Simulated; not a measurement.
A crystal relaxed with r2SCAN has space group P6_3/mmc (No. 194) and a = 3.660 Å, c = 6.479 Å.

```
atom  site       x       y       z
   K    2a  0.0000  0.0000  0.0000
  Xx    2c  0.3333  0.6667  0.2500
```

With r2SCAN the gap is 6.87 eV and direct, at Γ. HSE06 gives a direct gap of 8.21 eV at Γ. Meshes: r2SCAN 12×12×4, HSE06 6×6×4. r2SCAN's ε∞ is 1.9 along x and y, 2.0 along z.

Problem. Which element is Xx?
A. Cl
B. H
C. F
D. Br

Solution. C. Xx is F: KF built on the NiAs prototype. K has 6 F at 2.66 Å; F has 6 K at 2.66 Å.

The calculation is spin-unpolarised, and the structure need not be a phase that has been made.

The meshes of the hybrids are coarse, so their gaps aren't converged to the digits shown.

Cost: 8 timed runs behind this (inputs of 4 atoms) took 5.6 s to 4 min of wall time each (median 52 s), on 2 threads of Intel Xeon at 2.5 GHz (Skylake/Cascade Lake). The hosts were shared, so the times are rough. The program was a development build.
